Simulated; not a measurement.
# zigzag graphene nanoribbon (N = 10, H edges): bands by functional and under strain, part 3 of 4

What gap, if any, does the zigzag graphene nanoribbon (N = 10, H edges) have, and how does it change with the functional and under strain?

DFT PBE, plane waves, PAW; relaxation of a wire's period (the session's first sound run).

So far, band gap (eV): step 3 (the perfect wire, PBE) 0.367; step 4 (LDA PBE, k-mesh 1×1×25) 0.22; step 5 (PBEsol PBE, k-mesh 1×1×25) 0.324; step 6 (r2SCAN PBE, cutoff 500 eV, k-mesh 1×1×25) 0.736.

## Step 8: Levels at the same atoms, k-mesh 1×1×25 (run 2)

This step: DFT PBE, plane waves, PAW; bands of a perfect wire at the PBE geometry.

The same atoms without spin show what the magnetic order does to the bands. Against the first PBE run of this kind, the mesh along the wire has 25 points against 33.

Contents of input.yaml:

```yaml
crystal:
  lattice:
    - [29.02, 0.0, 0.0]
    - [0.0, 7.0, 0.0]
    - [0.0, 0.0, 2.464698373]
  atoms:
    - { symbol: H, position: [0.11918473, 0.5, 0.0] }
    - { symbol: C, position: [0.15681845, 0.5, 0.0] }
    - { symbol: C, position: [0.254362653, 0.5, 0.0] }
    - { symbol: C, position: [0.303629487, 0.5, 0.0] }
    - { symbol: C, position: [0.401776838, 0.5, 0.0] }
    - { symbol: C, position: [0.450922041, 0.5, 0.0] }
    - { symbol: C, position: [0.549077927, 0.5, 0.0] }
    - { symbol: C, position: [0.598223134, 0.5, 0.0] }
    - { symbol: C, position: [0.696370503, 0.5, 0.0] }
    - { symbol: C, position: [0.745637347, 0.5, 0.0] }
    - { symbol: C, position: [0.843181592, 0.5, 0.0] }
    - { symbol: H, position: [0.880815334, 0.5, 0.0] }
    - { symbol: C, position: [0.18030693, 0.5, 0.5] }
    - { symbol: C, position: [0.229995005, 0.5, 0.5] }
    - { symbol: C, position: [0.328101819, 0.5, 0.5] }
    - { symbol: C, position: [0.377276436, 0.5, 0.5] }
    - { symbol: C, position: [0.475431062, 0.5, 0.5] }
    - { symbol: C, position: [0.524568904, 0.5, 0.5] }
    - { symbol: C, position: [0.622723541, 0.5, 0.5] }
    - { symbol: C, position: [0.671898163, 0.5, 0.5] }
    - { symbol: C, position: [0.770005007, 0.5, 0.5] }
    - { symbol: C, position: [0.819693097, 0.5, 0.5] }
kpoints:
  mp_grid: { grid: [1, 1, 25] }
  band_path: { path: ["Γ", Z], npoints: 50 }
scf:
  occupations: { method: fermi_dirac, width: 0.05 }
hamiltonian:
  xc: pbe
```

The run is started by

```bash
$ dft run input.yaml --threads 4 --pin off --max-ram 16384MiB --backend cpu --events-out ev --progress --plain --runs-dir out
```

Numbers of over 12 decimals in the logs are rounded to 6 here.

What it wrote:

```text
Warning: the atoms were moved onto the symmetric positions of the space group found under crystal.symmetry.tolerance 1.0e-5 (fractional; no operation is sought that the atoms, as they stand in a round, miss by more than twice it, and no atom is moved by as much as it), and the run uses the moved positions. Before a round's move an operation carried an atom to 1.86e-6 Å from where it should land, the largest such dist [...]
[...]
--- Band table (eV; the first three rows and the last of 13) ---
  k-point 0: bands = [... 37 lower, -3.2722, -3.2324, -3.2214, -2.6844, 1.9139, 2.6504, 2.7612, 2.8801, ... 18 higher]
  k-point 1: bands = [... 37 lower, -3.3413, -3.2701, -3.2390, -2.6502, 1.9062, 2.6430, 2.7974, 2.9174, ... 18 higher]
  k-point 2: bands = [... 37 lower, -3.6087, -3.4235, -3.1398, -2.5480, 1.8787, 2.6162, 2.9055, 3.0296, ... 18 higher]
  k-point 12: bands = [... 37 lower, -2.3721, -2.3197, -2.3109, -0.1540, -0.1538, 1.6763, 1.7050, 1.8840, ... 18 higher]
[key lines of the parts left out:]
SCF converged after 10 iterations
Free energy (F): -5050.084843 eV
Fermi energy:    -0.120545 eV
```

Wall time 47 s (4 threads of Arm Neoverse N1, shared host); peak memory 1.4 GiB; 3.1 min of CPU time.

Bands cross the Fermi level, where there was a gap of 0.367 eV under PBE at the relaxed period.

## Step 9: At a strained period, period over the relaxed period 0.94, k-mesh 1×1×26

This step: DFT PBE, plane waves, PAW; relaxation at a fixed period.

The period is set to 0.94 times the relaxed one and the atoms relax within it: strain changes bond lengths and angles, which shifts the bands against each other. Against the first PBE run of this kind, the mesh along the wire has 26 points against 33.

The cell differs from the one that the last finished run ended in (c 2.465 → 2.317 Å).

Contents of input.yaml:

```yaml
crystal:
  lattice:
    - [29.02, 0.0, 0.0]
    - [0.0, 7.0, 0.0]
    - [0.0, 0.0, 2.3168164707]
  atoms:
    - { symbol: H, position: [0.11918473, 0.5, 0.0] }
    - { symbol: C, position: [0.15681845, 0.5, 0.0], spin: 0.16 }
    - { symbol: C, position: [0.254362653, 0.5, 0.0] }
    - { symbol: C, position: [0.303629487, 0.5, 0.0] }
    - { symbol: C, position: [0.401776838, 0.5, 0.0] }
    - { symbol: C, position: [0.450922041, 0.5, 0.0] }
    - { symbol: C, position: [0.549077927, 0.5, 0.0] }
    - { symbol: C, position: [0.598223134, 0.5, 0.0] }
    - { symbol: C, position: [0.696370503, 0.5, 0.0] }
    - { symbol: C, position: [0.745637347, 0.5, 0.0] }
    - { symbol: C, position: [0.843181592, 0.5, 0.0], spin: -0.16 }
    - { symbol: H, position: [0.880815334, 0.5, 0.0] }
    - { symbol: C, position: [0.18030693, 0.5, 0.5], spin: -0.07 }
    - { symbol: C, position: [0.229995005, 0.5, 0.5], spin: 0.09 }
    - { symbol: C, position: [0.328101819, 0.5, 0.5] }
    - { symbol: C, position: [0.377276436, 0.5, 0.5] }
    - { symbol: C, position: [0.475431062, 0.5, 0.5] }
    - { symbol: C, position: [0.524568904, 0.5, 0.5] }
    - { symbol: C, position: [0.622723541, 0.5, 0.5] }
    - { symbol: C, position: [0.671898163, 0.5, 0.5] }
    - { symbol: C, position: [0.770005007, 0.5, 0.5], spin: -0.09 }
    - { symbol: C, position: [0.819693097, 0.5, 0.5], spin: 0.07 }
magnetization:
  spin_polarized: true
kpoints:
  mp_grid: { grid: [1, 1, 26] }
  band_path: { path: ["Γ", Z], npoints: 50 }
scf:
  occupations: { method: fermi_dirac, width: 0.05 }
hamiltonian:
  xc: pbe
relax:
  max_steps: 40
  f_tol: 0.02
output:
  stress: true
```

What it wrote:

```text
Warning: output.stress: scf.convergence.dr2_threshold = 1e-7 eV (the SCF's general default) is looser than the 2.2e-9 eV advised for a printed stress (1e-10 eV for each atom of the cell: 22). What an SCF threshold leaves in a stress goes as its square root, and in the free energy as the threshold itself, and one threshold admits the most on a small cell: [figures from the program's tests cut] Every solve of this run  [...]
[...]
Crystal: 22 atoms, lattice volume = 470.638 Å³
Basis set: ecut = 420 eV, 9145 PW (Γ), exchange–correlation on 400×96×32 points (8 copies of the dense FFT grid, shifted against one another)
Bands: 64, of which v1, the nominal top of the filled ones, is band 41 counted from 1 (40 counted from 0)
Symmetry: 4 space group operations
[...]
k-points: 14 of 26
[...]
Starting moments: Σ|m| = 0.64 μB on 6 of 22 sites
[...]
SCF iter   1: F=—  HF=-5064.096337 eV  |F-HF|=—  |Δ(HF+E_count)|=         —  Δρ=4.68e-2 (↑4.68e-2 ↓4.68e-2)  dr2=3.98e1  dr2_m=9.93e-3  M=0.000 μB ∫|m|=0.378 μB  β_m=0.30  ethr=3.10e-3  ⟨swp⟩=9.6  Hψ=10725  notcnv=0  defer=196
[...]
SCF iter  19: F=-5047.646778 eV  HF=-5047.646778 eV  |F-HF|=1.04e-8  |Δ(HF+E_count)|=   3.77e-8  Δρ=2.11e-6 (↑2.11e-6 ↓2.06e-6)  dr2=8.17e-9  dr2_m=1.84e-8  M=0.000 μB ∫|m|=0.757 μB  ethr=3.37e-11  ⟨swp⟩=2.0  Hψ=3051  notcnv=0
SCF 1 converged in 19 iterations: F = -5047.646778 eV  dr2 = 8.17e-9
[...]
relax step   1: F+E_penalty+E_count = -5047.64677792 eV  Δ(F+E_penalty+E_count) = +0.000e0 eV  max|allowed force component| = 1.633e0 eV/Å  Δτ_max = 0.0000 Å  (19 SCF iters, dr2 threshold 1.00e-5 eV, accepted)
[...]
SCF iter  10: F=-5047.807118 eV  HF=-5047.807118 eV  |F-HF|=2.28e-8  |Δ(HF+E_count)|=   5.84e-7  Δρ=6.36e-6 (↑5.25e-6 ↓6.36e-6)  dr2=1.46e-7  dr2_m=1.36e-7  M=0.000 μB ∫|m|=0.769 μB  ethr=5.90e-10  ⟨swp⟩=1.0  Hψ=4369  notcnv=0
SCF 2 converged in 10 iterations: F = -5047.807118 eV  dr2 = 1.46e-7
[...]
relax step   2: F+E_penalty+E_count = -5047.80711789 eV  Δ(F+E_penalty+E_count) = -1.603e-1 eV  max|allowed force component| = 8.127e-1 eV/Å  Δτ_max = 0.0856 Å  (10 SCF iters, dr2 threshold 1.00e-4 eV, accepted)
SCF iter   1: F=—  HF=-5047.865947 eV  |F-HF|=—  |Δ(HF+E_count)|=         —  Δρ=2.40e-3 (↑2.40e-3 ↓2.40e-3)  dr2=5.09e-2  dr2_m=3.93e-4  M=0.000 μB ∫|m|=0.786 μB  β_m=0.30  ethr=6.48e-4  ⟨swp⟩=4.6  Hψ=4514  notcnv=0  defer=424
[...]
SCF iter  10: F=-5047.851219 eV  HF=-5047.851219 eV  |F-HF|=1.70e-7  |Δ(HF+E_count)|=   3.76e-7  Δρ=3.62e-6 (↑3.62e-6 ↓2.70e-6)  dr2=2.14e-7  dr2_m=2.16e-8  M=-0.000 μB ∫|m|=0.804 μB  ethr=1.46e-10  ⟨swp⟩=1.0  Hψ=5038  notcnv=0
SCF 3 converged in 10 iterations: F = -5047.851219 eV  dr2 = 2.14e-7
[...]
relax step   3: F+E_penalty+E_count = -5047.85121883 eV  Δ(F+E_penalty+E_count) = -4.410e-2 eV  max|allowed force component| = 1.989e-1 eV/Å  Δτ_max = 0.0365 Å  (10 SCF iters, dr2 threshold 4.13e-5 eV, accepted)
[...]
relax step   4: F+E_penalty+E_count = -5047.85306131 eV  Δ(F+E_penalty+E_count) = -1.842e-3 eV  max|allowed force component| = 3.847e-2 eV/Å  Δτ_max = 0.0161 Å  (10 SCF iters, dr2 threshold 2.47e-6 eV, accepted)
SCF iter   1: F=—  HF=-5047.853841 eV  |F-HF|=—  |Δ(HF+E_count)|=         —  Δρ=3.93e-4 (↑3.93e-4 ↓3.93e-4)  dr2=1.51e-3  dr2_m=9.39e-6  M=0.000 μB ∫|m|=0.797 μB  β_m=0.30  ethr=2.03e-5  ⟨swp⟩=3.0  Hψ=3759  notcnv=0  defer=414
[...]
SCF iter  10: F=-5047.853210 eV  HF=-5047.853210 eV  |F-HF|=1.52e-10  |Δ(HF+E_count)|=  1.84e-10  Δρ=2.34e-7 (↑2.15e-7 ↓2.34e-7)  dr2=5.61e-10  dr2_m=1.25e-10  M=0.000 μB ∫|m|=0.797 μB  ethr=2.44e-11  ⟨swp⟩=2.0  Hψ=4053  notcnv=0
SCF 5 converged in 10 iterations: F = -5047.853210 eV  dr2 = 5.61e-10
[...]
relax step   5: F+E_penalty+E_count = -5047.85321041 eV  Δ(F+E_penalty+E_count) = -1.491e-4 eV  max|allowed force component| = 6.606e-3 eV/Å  Δτ_max = 0.0060 Å  (10 SCF iters, accepted)
[...]
the band table was solved once a step of the walk had ended and its energy, with any forces and stress, was formed, with the checks that follow a solve (13229 applications of the Hamiltonian). They found nothing against the state; the energy, forces and stress were not computed again (output.eigenvalues in the input reference)
[...]
SCF converged after 10 iterations
Magnetization: 0.0000 μB (41.0000 up, 41.0000 down)
Absolute magnetization: 0.7972 μB (∫|ρ↑−ρ↓|, with the PAW one-centre terms)
[...]
Per-site moments (μB) at R_I (Å): [(-0.00194845, 0.449178), (0.048445, 0.449178), (-0.00887425, 0.566053), (0.00957195, 0.566638), (-0.00335723, 0.566797), (0.00345768, 0.566848), (-0.00345776, 0.566848), (0.00335722, 0.566799), (-0.00957187, 0.566639), (0.00887424, 0.566053), (-0.048445, 0.449178), (0.00194844, 0.449178), (-0.018071, 0.561701), (0.024232, 0.566053), (-0.0048865, 0.566638), (0.00509064, 0.566797), (-0.00298744, 0.566848), (0.00298738, 0.566848), (-0.0050907, 0.566799), (0.00488653, 0.566639), (-0.024231, 0.566053), (0.018070, 0.561701)]
Free energy (F): -5047.853210 eV
[...]
Internal energy: -5047.849844 eV  (E = F + TS)
E sigma→0 (E₀):  -5047.851527 eV
Entropy (-TS):   -0.003366 eV (-0.153 meV/atom)
Fermi energy:    0.419069 eV
[...]
--- Forces (eV/Å), atoms counted from 1 ---
  atom   1  H     -0.00223833     0.00000000     0.00000000
  atom   2  C     -0.00532240     0.00000000     0.00000000
  atom   3  C      0.00539049    -0.00000000     0.00000000
  atom   4  C      0.00091013    -0.00000000     0.00000000
  atom   5  C      0.00206782    -0.00000000     0.00000000
  atom   6  C     -0.00002906     0.00000000     0.00000000
  atom   7  C      0.00016378    -0.00000000     0.00000000
  atom   8  C     -0.00197804     0.00000000     0.00000000
  atom   9  C     -0.00102921     0.00000000     0.00000000
  atom  10  C     -0.00545433     0.00000000     0.00000000
  atom  11  C      0.00543350    -0.00000000     0.00000000
  atom  12  H      0.00224863    -0.00000000     0.00000000
  atom  13  C     -0.00660694     0.00000000     0.00000000
  atom  14  C      0.00023644    -0.00000000     0.00000000
  atom  15  C      0.00255932    -0.00000000     0.00000000
  atom  16  C      0.00120809    -0.00000000     0.00000000
  atom  17  C      0.00123982    -0.00000000     0.00000000
  atom  18  C     -0.00115852     0.00000000     0.00000000
  atom  19  C     -0.00115857     0.00000000     0.00000000
  atom  20  C     -0.00272873     0.00000000     0.00000000
  atom  21  C     -0.00035996     0.00000000     0.00000000
  atom  22  C      0.00659147    -0.00000000     0.00000000
  max |Σ_I F_I| component: 1.46e-5 eV/Å
--- Stress (GPa, compression-positive) ---
        0.048737      -0.000000      -0.000000
       -0.000000       0.125906      -0.000000
       -0.000000      -0.000000      25.465172
  P = ⅓ Tr σ = 8.5466 GPa (85.466 kbar)
--- Band table (eV; the first three rows and the last of 28) ---
  k-point 0 ↑: bands = [... 37 lower, -2.8830, -2.7554, -2.3816, -2.1207, 2.1649, 2.8319, 2.8642, 3.0674, ... 19 higher]
  k-point 1 ↑: bands = [... 37 lower, -2.8857, -2.8468, -2.5118, -2.2514, 2.1692, 2.8696, 2.8699, 3.1077, ... 19 higher]
  k-point 2 ↑: bands = [... 37 lower, -3.2509, -2.8786, -2.7385, -2.6213, 2.1790, 2.8820, 2.9834, 3.2285, ... 19 higher]
  k-point 13 ↓: bands = [... 37 lower, -1.8475, -1.8431, -1.8011, 0.0271, 0.6857, 2.2726, 2.3086, 2.4633, ... 19 higher]
--- Relaxed structure (5 steps of the walk, 5 accepted, 0 SCFs on fresh bases) ---
  F+E_penalty+E_count = -5047.85321041 eV   max|allowed force component| = 6.606e-3 eV/Å
  atoms:
    - { symbol: H, position: [0.114785, 0.500000, 0.0] }
    - { symbol: C, position: [0.152308, 0.500000, 0.0] }
    - { symbol: C, position: [0.251818, 0.500000, 0.0] }
    - { symbol: C, position: [0.300969, 0.500000, 0.0] }
    - { symbol: C, position: [0.400950, 0.500000, 0.0] }
    - { symbol: C, position: [0.450003, 0.500000, 0.0] }
    - { symbol: C, position: [0.549997, 0.500000, 0.0] }
    - { symbol: C, position: [0.599050, 0.500000, 0.0] }
    - { symbol: C, position: [0.699031, 0.500000, 0.0] }
    - { symbol: C, position: [0.748182, 0.500000, 0.0] }
    - { symbol: C, position: [0.847692, 0.500000, 0.0] }
    - { symbol: H, position: [0.885215, 0.500000, 0.0] }
    - { symbol: C, position: [0.176972, 0.500000, 0.500000] }
    - { symbol: C, position: [0.226469, 0.500000, 0.500000] }
    - { symbol: C, position: [0.326409, 0.500000, 0.500000] }
    - { symbol: C, position: [0.375485, 0.500000, 0.500000] }
    - { symbol: C, position: [0.475476, 0.500000, 0.500000] }
    - { symbol: C, position: [0.524524, 0.500000, 0.500000] }
    - { symbol: C, position: [0.624515, 0.500000, 0.500000] }
    - { symbol: C, position: [0.673591, 0.500000, 0.500000] }
    - { symbol: C, position: [0.773531, 0.500000, 0.500000] }
    - { symbol: C, position: [0.823028, 0.500000, 0.500000] }
```

Wall time 5.3 min (4 threads); peak memory 2 GiB.

Relaxation path:

| step | energy less that of the first step (eV) | largest force component (eV/Å) |
| --- | --- | --- |
| 1 | 0.0000 | 1.6326 |
| 2 | -0.1603 | 0.8127 |
| 3 | -0.2044 | 0.1989 |
| 4 | -0.2063 | 0.0385 |
| 5 | -0.2064 | 0.0066 |

Forces are held to the 4 operations that the run works with; a distortion that breaks them can't arise in this run.

The atoms that moved most (Å):

| atom | dx | dy | dz | length |
| --- | --- | --- | --- | --- |
| C11 | 0.131 | 0.000 | 0.000 | 0.131 |
| C2 | -0.131 | 0.000 | 0.000 | 0.131 |
| H12 | 0.128 | 0.000 | 0.000 | 0.128 |
| H1 | -0.128 | 0.000 | 0.000 | 0.128 |
| C21 | 0.102 | 0.000 | 0.000 | 0.102 |
| C14 | -0.102 | 0.000 | 0.000 | 0.102 |
| C22 | 0.097 | 0.000 | 0.000 | 0.097 |
| C13 | -0.097 | 0.000 | 0.000 | 0.097 |

The relaxed structure:

```xyz
22
Lattice="29.0200 0.0000 0.0000 0.0000 7.0000 0.0000 0.0000 0.0000 2.3168" Properties=species:S:1:pos:R:3
H     3.3311    3.5000    0.0000
C     4.4200    3.5000    0.0000
C     7.3078    3.5000    0.0000
C     8.7341    3.5000    0.0000
C    11.6356    3.5000    0.0000
C    13.0591    3.5000    0.0000
C    15.9609    3.5000    0.0000
C    17.3844    3.5000    0.0000
C    20.2859    3.5000    0.0000
C    21.7122    3.5000    0.0000
C    24.6000    3.5000    0.0000
H    25.6889    3.5000    0.0000
C     5.1357    3.5000    1.1584
C     6.5721    3.5000    1.1584
C     9.4724    3.5000    1.1584
C    10.8966    3.5000    1.1584
C    13.7983    3.5000    1.1584
C    15.2217    3.5000    1.1584
C    18.1234    3.5000    1.1584
C    19.5476    3.5000    1.1584
C    22.4479    3.5000    1.1584
C    23.8843    3.5000    1.1584
```

Numbers from this step:

* energy at zero smearing: -5047.8515 eV
* absolute moment: 0.7972 μB
* band gap: 0.331 eV

The gap is 0.331 eV, against 0.367 eV under PBE at the relaxed period, with an absolute moment of 0.80 μB a cell.

## Step 10: Strain along the wire, period over the relaxed period 1.06, k-mesh 1×1×23

The period is set to 1.06 times the relaxed one and the atoms relax within it: strain changes bond lengths and angles, which shifts the bands against each other. Against the first PBE run of this kind, the mesh along the wire has 23 points against 33.

The cell differs from the one that the last finished run ended in (c 2.317 → 2.613 Å).

input.yaml: that of step 9 with these lines changed.

```diff
@@ -4,3 +4,3 @@
     - [0.0, 7.0, 0.0]
-    - [0.0, 0.0, 2.3168164707]
+    - [0.0, 0.0, 2.6125802754]
   atoms:
@@ -31,3 +31,3 @@
 kpoints:
-  mp_grid: { grid: [1, 1, 26] }
+  mp_grid: { grid: [1, 1, 23] }
   band_path: { path: ["Γ", Z], npoints: 50 }
```

What it wrote:

```text
[...]
Crystal: 22 atoms, lattice volume = 530.720 Å³
Basis set: ecut = 420 eV, 10443 PW (Γ), exchange–correlation on 400×96×36 points (8 copies of the dense FFT grid, shifted against one another)
Bands: 64, of which v1, the nominal top of the filled ones, is band 41 counted from 1 (40 counted from 0)
[...]
- { symbol: C, position: [0.597489, 0.500000, 0.0] }
    - { symbol: C, position: [0.694355, 0.500000, 0.0] }
[...]
- { symbol: H, position: [0.877323, 0.500000, 0.0] }
[...]
- { symbol: C, position: [0.621398, 0.500000, 0.5] }
    - { symbol: C, position: [0.670481, 0.500000, 0.5] }
    - { symbol: C, position: [0.767296, 0.500000, 0.5] }
    - { symbol: C, position: [0.816985, 0.500000, 0.5] }
[key lines of the parts left out:]
SCF converged after 10 iterations
Magnetization: -0.0000 μB (41.0000 up, 41.0000 down)
Free energy (F): -5048.278018 eV
Fermi energy:    -0.452580 eV
P = ⅓ Tr σ = -6.1889 GPa (-61.889 kbar)
```

It took 5.1 min on 4 threads; peak memory 2.2 GiB; 20 min of CPU time.

The steps of the relaxation:

| step | energy less that of the first step (eV) | largest force component (eV/Å) |
| --- | --- | --- |
| 1 | 0.0000 | 0.8564 |
| 2 | -0.0692 | 0.2489 |
| 3 | -0.0729 | 0.0427 |
| 4 | -0.0730 | 0.0089 |

The run keeps the 4 symmetry operations that it works with, so distortions that break them were not tested.

The atoms that moved most (Å):

| atom | dx | dy | dz | length |
| --- | --- | --- | --- | --- |
| C11 | -0.103 | 0.000 | 0.000 | 0.103 |
| C2 | 0.103 | 0.000 | 0.000 | 0.103 |
| H12 | -0.101 | 0.000 | 0.000 | 0.101 |
| H1 | 0.101 | 0.000 | 0.000 | 0.101 |
| C14 | 0.079 | 0.000 | 0.000 | 0.079 |
| C21 | -0.079 | 0.000 | 0.000 | 0.079 |
| C13 | 0.079 | 0.000 | 0.000 | 0.079 |
| C22 | -0.079 | 0.000 | 0.000 | 0.079 |

Final coordinates:

```xyz
22
Lattice="29.0200 0.0000 0.0000 0.0000 7.0000 0.0000 0.0000 0.0000 2.6126" Properties=species:S:1:pos:R:3
H     3.5601    3.5000    0.0000
C     4.6538    3.5000    0.0000
C     7.4423    3.5000    0.0000
C     8.8698    3.5000    0.0000
C    11.6809    3.5000    0.0000
C    13.1042    3.5000    0.0000
C    15.9157    3.5000    0.0000
C    17.3391    3.5000    0.0000
C    20.1502    3.5000    0.0000
C    21.5777    3.5000    0.0000
C    24.3662    3.5000    0.0000
H    25.4599    3.5000    0.0000
C     5.3111    3.5000    1.3063
C     6.7531    3.5000    1.3063
C     9.5626    3.5000    1.3063
C    10.9870    3.5000    1.3063
C    13.7984    3.5000    1.3063
C    15.2216    3.5000    1.3063
C    18.0330    3.5000    1.3063
C    19.4574    3.5000    1.3063
C    22.2669    3.5000    1.3063
C    23.7089    3.5000    1.3063
```

Numbers from this step:

```
energy at zero smearing : -5048.2768 eV
absolute moment         : 1.193 μB
band gap                : 0.414 eV
```

The gap is 0.414 eV, against 0.367 eV under PBE at the relaxed period, with an absolute moment of 1.19 μB a cell.

(Part 3 of 4 ends here.)

[Logs are printed without paths, hosts, clocks, repeated set-up lines and the standing remarks that a program may print on its own settings, such as how far it seeks lower states.]

[Hosts, paths, dates, database ids (printed as entryN), source tags and the programs' standing remarks are cut or masked in the printed files.]
